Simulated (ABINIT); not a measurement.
# TiO (F-43m) in ABINIT: single point with PBE

Aim: the single point of TiO with PBE.

All numbers are computed with ABINIT 10.8.3 (patched build); they aren't measurements. Logs are shortened: lines on timing, memory, paths and dates and some standing lists are left out, and cuts for length are marked. The log counts tension as positive stress, the text compression.

## Step 1: The crystal as given

It takes space group F-43m (No. 216, cubic). Conventional cell: a = 4.939 Å, b = 4.939 Å, c = 4.939 Å, α = 90.00°, β = 90.00°, γ = 90.00°. Ti (site symmetry -43m) has 4 O at 2.14 Å as nearest neighbours. O (site symmetry -43m) has 4 Ti at 2.14 Å as nearest neighbours.

The cell comes from a database or a generator and needn't be the stable form of this composition.

## Step 2: Single point, PBE

File run.abi:

```
# Pseudopotentials
pp_dirpath "./"
pseudos "Ti.upf, O.upf"

# Structure
acell 6.5991233951 6.5991233951 6.5991233951
rprim
     0.0000000000     0.7071067812     0.7071067812
     0.7071067812     0.0000000000     0.7071067812
     0.7071067812     0.7071067812     0.0000000000
ntypat 2
znucl 22 8
natom 2
typat 1 2
xred
     0.0000000000     0.0000000000     0.0000000000
     0.2500000000     0.2500000000     0.2500000000

# Plane-wave basis
ecut 35.0

# k points
kptopt 1
ngkpt 7 7 7
nshiftk 1
shiftk 0.0 0.0 0.0

# Exchange and correlation
ixc 11

# Bands and occupations
nband 13
occopt 3
tsmear 0.05 eV

# SCF cycle
nstep 100
tolvrs 1.0e-10

# Output
iomode 3
prtwf 0
prtden 0
prteig 0
prtebands 0
```

Potentials or basis: PseudoDojo NC SR PBE v0.4.1 standard.

On the command line:

```console
$ mpirun --bind-to none -np 4 abinit run.abi > log 2>&1
```

run.abo:

```text
.Version 10.8.3 of ABINIT
 Symmetries : space group F-4 3 m (#216); Bravais cF (face-center cubic)
================================================================================
 Values of the parameters that define the memory need of the present run
     intxc =       0    ionmov =       0      iscf =       7    lmnmax =       6
     lnmax =       6     mgfft =      36  mpssoang =       3    mqgrid =    3001
     natom =       2  nloc_mem =       1    nspden =       1   nspinor =       1
    nsppol =       1      nsym =      24    n1xccc =    2501    ntypat =       2
    occopt =       3   xclevel =       2
       mpw =        2017          nfft =       46656          nkpt =          20
================================================================================
================================================================================

--------------------------------------------------------------------------------
------------- Echo of variables that govern the present computation ------------
--------------------------------------------------------------------------------
 -outvars: echo values of preprocessed input variables --------
            acell      6.5991233951E+00  6.5991233951E+00  6.5991233951E+00 Bohr
              amu      4.78800000E+01  1.59994000E+01
             ecut      3.50000000E+01 Hartree
              ixc          11
         kptrlatt        7    0    0      0    7    0      0    0    7
          kptrlen      4.61938638E+01
            natom           2
            nband          13
            ngfft          36      36      36
             nkpt          20
            nstep         100
             nsym          24
           ntypat           2
           occopt           3
           prtden           0
        prtebands           0
           prteig           0
            prtwf           0
            rprim      0.0000000000E+00  7.0710678120E-01  7.0710678120E-01
                       7.0710678120E-01  0.0000000000E+00  7.0710678120E-01
                       7.0710678120E-01  7.0710678120E-01  0.0000000000E+00
          spgroup         216
           tolvrs      1.00000000E-10
           tsmear      1.83746611E-03 Hartree
            typat      1  2
           xangst      0.0000000000E+00  0.0000000000E+00  0.0000000000E+00
                       1.2346458142E+00  1.2346458142E+00  1.2346458142E+00
            xcart      0.0000000000E+00  0.0000000000E+00  0.0000000000E+00
                       2.3331424513E+00  2.3331424513E+00  2.3331424513E+00
             xred      0.0000000000E+00  0.0000000000E+00  0.0000000000E+00
                       2.5000000000E-01  2.5000000000E-01  2.5000000000E-01
            znucl       22.00000    8.00000

================================================================================

 chkinp: Checking input parameters for consistency.

================================================================================
== DATASET  1 ==================================================================

--- !DatasetInfo
iteration_state: {dtset: 1, }
dimensions: {natom: 2, nkpt: 20, mband: 13, nsppol: 1, nspinor: 1, nspden: 1, mpw: 2017, }
cutoff_energies: {ecut:  35.0, pawecutdg:  -1.0, }
electrons: {nelect:   1.80000000E+01, charge:   0.00000000E+00, occopt:   3.00000000E+00, tsmear:   1.83746611E-03, }
meta: {optdriver: 0, ionmov: 0, optcell: 0, iscf: 7, paral_kgb: 0, }
...

 Exchange-correlation functional for the present dataset will be:
  GGA: Perdew-Burke-Ernzerhof functional - ixc=11
  J.P.Perdew, K.Burke, M.Ernzerhof, PRL 77, 3865 (1996)

 Real(R)+Recip(G) space primitive vectors, cartesian coordinates (Bohr,Bohr^-1):
 R(1)=  0.0000000  4.6662849  4.6662849  G(1)= -0.1071516  0.1071516  0.1071516
 R(2)=  4.6662849  0.0000000  4.6662849  G(2)=  0.1071516 -0.1071516  0.1071516
 R(3)=  4.6662849  4.6662849  0.0000000  G(3)=  0.1071516  0.1071516 -0.1071516
 Unit cell volume ucvol=  2.0320938E+02 bohr^3
 Angles (23,13,12)=  6.00000000E+01  6.00000000E+01  6.00000000E+01 degrees

 getcut: wavevector=  0.0000  0.0000  0.0000  ngfft=  36  36  36
         ecut(hartree)=     35.000   => boxcut(ratio)=   2.04841

--- Pseudopotential description ------------------------------------------------
- pspini: atom type   1  psp file is ./Ti.upf
12 -101130 2 -1 1586                          pspcod,pspxc,lmax,lloc,mmax
     nproj     2     2     2

- pspini: atom type   2  psp file is ./O.upf
12 -101130 2 -1 936                           pspcod,pspxc,lmax,lloc,mmax
     nproj     2     2     1

   3.75784216E+02                                ecore*ucvol(ha*bohr**3)
--------------------------------------------------------------------------------

================================================================================

--- !BeginCycle
iteration_state: {dtset: 1, }
solver: {iscf: 7, nstep: 100, nline: 4, wfoptalg: 0, }
tolerances: {tolvrs: 1.00E-10, }
...

     iter   Etot(hartree)      deltaE(h)  residm     vres2
 ETOT  1  -75.666216329536    -7.567E+01 1.820E-01 9.302E+02
 ETOT  2  -73.138591667142     2.528E+00 1.385E-01 9.816E+03
 ETOT  3  -75.936310386913    -2.798E+00 2.851E-02 5.680E+01
 ETOT  4  -75.951379651899    -1.507E-02 8.729E-02 2.363E+01
 ETOT  5  -75.952950895051    -1.571E-03 4.868E-03 1.931E+01
 ETOT  6  -75.955850597435    -2.900E-03 3.952E-03 5.117E+00
 ETOT  7  -75.957115736425    -1.265E-03 2.762E-03 3.264E-01
 ETOT  8  -75.957190986819    -7.525E-05 1.574E-03 1.213E-02
 ETOT  9  -75.957193033334    -2.047E-06 1.098E-03 4.241E-03
 ETOT 10  -75.957194061271    -1.028E-06 6.520E-04 1.716E-05
 ETOT 11  -75.957194070887    -9.616E-09 4.431E-04 1.051E-05
 ETOT 12  -75.957194075653    -4.766E-09 5.054E-04 1.328E-07
 ETOT 13  -75.957194076341    -6.875E-10 3.262E-04 7.616E-10
 ETOT 14  -75.957194076533    -1.919E-10 3.663E-04 9.751E-09
 ETOT 15  -75.957194076599    -6.645E-11 2.256E-04 1.214E-10
 ETOT 16  -75.957194076616    -1.698E-11 2.516E-04 5.361E-10
 ETOT 17  -75.957194076623    -6.409E-12 1.504E-04 7.974E-12

 At SCF step   17       vres2   =  7.97E-12 < tolvrs=  1.00E-10 =>converged.

 Cartesian components of stress tensor (hartree/bohr^3)
  sigma(1 1)=  7.87510390E-04  sigma(3 2)=  0.00000000E+00
  sigma(2 2)=  7.87510390E-04  sigma(3 1)=  0.00000000E+00
  sigma(3 3)=  7.87510390E-04  sigma(2 1)=  0.00000000E+00

--- !ResultsGS
iteration_state: {dtset: 1, }
comment   : Summary of ground state results
lattice_vectors:
- [  0.0000000,   4.6662849,   4.6662849, ]
- [  4.6662849,   0.0000000,   4.6662849, ]
- [  4.6662849,   4.6662849,   0.0000000, ]
lattice_lengths: [   6.59912,    6.59912,    6.59912, ]
lattice_angles: [ 60.000,  60.000,  60.000, ] # degrees, (23, 13, 12)
lattice_volume:   2.0320938E+02
convergence: {deltae: -6.409E-12, res2:  7.974E-12, residm:  1.504E-04, diffor: null, }
etotal    :  -7.59571941E+01
entropy   :   0.00000000E+00
fermie    :   2.73135219E-01
cartesian_stress_tensor: # hartree/bohr^3
- [  7.87510390E-04,   0.00000000E+00,   0.00000000E+00, ]
- [  0.00000000E+00,   7.87510390E-04,   0.00000000E+00, ]
- [  0.00000000E+00,   0.00000000E+00,   7.87510390E-04, ]
pressure_GPa:  -2.3169E+01
xred      :
- [  0.0000E+00,   0.0000E+00,   0.0000E+00, Ti]
- [  2.5000E-01,   2.5000E-01,   2.5000E-01,  O]
cartesian_forces: # hartree/bohr
- [  1.18409144E-25,   1.18409144E-25,  -3.55227431E-25, ]
- [ -1.18409144E-25,  -1.18409144E-25,   3.55227431E-25, ]
force_length_stats: {min:   3.92718702E-25, max:   3.92718702E-25, mean:   3.92718702E-25, }
...

 Integrated electronic density in atomic spheres:
 ------------------------------------------------
 Atom  Sphere_radius  Integrated_density
    1        2.00000          9.45006366
    2        2.00000          6.16789734
================================================================================

 ----iterations are completed or convergence reached----

 Mean square residual over all n,k,spin=   84.338E-08; max=  15.038E-05
 reduced coordinates (array xred) for    2 atoms
       0.000000000000      0.000000000000      0.000000000000
       0.250000000000      0.250000000000      0.250000000000
 rms dE/dt=  1.5597E-24; max dE/dt=  2.2058E-24; dE/dt below (all hartree)
    1       0.000000000000      0.000000000000     -0.000000000000
    2      -0.000000000000     -0.000000000000      0.000000000000

 cartesian coordinates (angstrom) at end:
    1      0.00000000000000     0.00000000000000     0.00000000000000
    2      1.23464581419416     1.23464581419416     1.23464581419416

 cartesian forces (hartree/bohr) at end:
    1      0.00000000000000     0.00000000000000    -0.00000000000000
    2     -0.00000000000000    -0.00000000000000     0.00000000000000
 frms,max,avg= 2.2673625E-25 3.5522743E-25   0.000E+00  0.000E+00  0.000E+00 h/b

 cartesian forces (eV/Angstrom) at end:
    1      0.00000000000000     0.00000000000000    -0.00000000000000
    2     -0.00000000000000    -0.00000000000000     0.00000000000000
 frms,max,avg= 1.1659247E-23 1.8266529E-23   0.000E+00  0.000E+00  0.000E+00 e/A
 length scales=  6.599123395100  6.599123395100  6.599123395100 bohr
              =  3.492105710255  3.492105710255  3.492105710255 angstroms
 Fermi (or HOMO) energy (hartree) =   0.27314   Average Vxc (hartree)=  -0.38303
 Eigenvalues (hartree) for nkpt=  20  k points:
 kpt#   1, nband= 13, wtk=  0.00292, kpt=  0.0000  0.0000  0.0000 (reduced coord)
  -1.86727   -0.99208   -0.99208   -0.99208   -0.46925    0.04956    0.04956    0.04956
   0.22247    0.28568    0.28568    0.36044    0.36044
      occupation numbers for kpt#   1
   2.00000    2.00000    2.00000    2.00000    2.00000    2.00000    2.00000    2.00000
   2.00000    0.00217    0.00217    0.00000    0.00000
 prteigrs : prtvol=0 or 1, do not print more k-points.

--- !EnergyTerms
iteration_state     : {dtset: 1, }
comment             : Components of total free energy in Hartree
kinetic             :  3.43110154674565E+01
hartree             :  1.90754347188611E+01
xc                  : -1.28246156062014E+01
Ewald energy        : -5.04016563846169E+01
psp_core            :  1.84924641088327E+00
local_psp           : -6.60033403226837E+01
non_local_psp       : -1.96220628170101E+00
internal            : -7.59561219980022E+01
'-kT*entropy'       : -1.07207862051315E-03
total_energy        : -7.59571940766227E+01
total_energy_eV     : -2.06690054617992E+03
band_energy         : -9.81085106102312E+00
...

 Cartesian components of stress tensor (hartree/bohr^3)
  sigma(1 1)=  7.87510390E-04  sigma(3 2)=  0.00000000E+00
  sigma(2 2)=  7.87510390E-04  sigma(3 1)=  0.00000000E+00
  sigma(3 3)=  7.87510390E-04  sigma(2 1)=  0.00000000E+00

-Cartesian components of stress tensor (GPa)         [Pressure= -2.3169E+01 GPa]
- sigma(1 1)=  2.31693556E+01  sigma(3 2)=  0.00000000E+00
- sigma(2 2)=  2.31693556E+01  sigma(3 1)=  0.00000000E+00
- sigma(3 3)=  2.31693556E+01  sigma(2 1)=  0.00000000E+00

== END DATASET(S) ==============================================================
================================================================================

 -outvars: echo values of variables after computation  --------
            acell      6.5991233951E+00  6.5991233951E+00  6.5991233951E+00 Bohr
           etotal     -7.5957194077E+01
            fcart      1.1840914374E-25  1.1840914374E-25 -3.5522743123E-25
                      -1.1840914374E-25 -1.1840914374E-25  3.5522743123E-25
            rprim      0.0000000000E+00  7.0710678120E-01  7.0710678120E-01
                       7.0710678120E-01  0.0000000000E+00  7.0710678120E-01
                       7.0710678120E-01  7.0710678120E-01  0.0000000000E+00
           strten      7.8751039038E-04  7.8751039038E-04  7.8751039038E-04
                       0.0000000000E+00  0.0000000000E+00  0.0000000000E+00
           xangst      0.0000000000E+00  0.0000000000E+00  0.0000000000E+00
                       1.2346458142E+00  1.2346458142E+00  1.2346458142E+00
             xred      0.0000000000E+00  0.0000000000E+00  0.0000000000E+00
                       2.5000000000E-01  2.5000000000E-01  2.5000000000E-01
 Calculation completed.
```

It took 6.9 s on 4 MPI ranks of Arm Neoverse V2, shared host; peak memory 0.24 GiB.

Results:

- Free energy: -2066.9005 eV
- Band gap on the k mesh: none (metal or under the smearing width)
- Valence electrons inside the program's atomic spheres: Ti 9.45; O 6.17

Caveat: the cutoff is too short for stress, so the log's stress isn't used; semilocal functionals often make such compounds metallic where correlation or magnetic order opens a gap, which also shifts bond lengths.
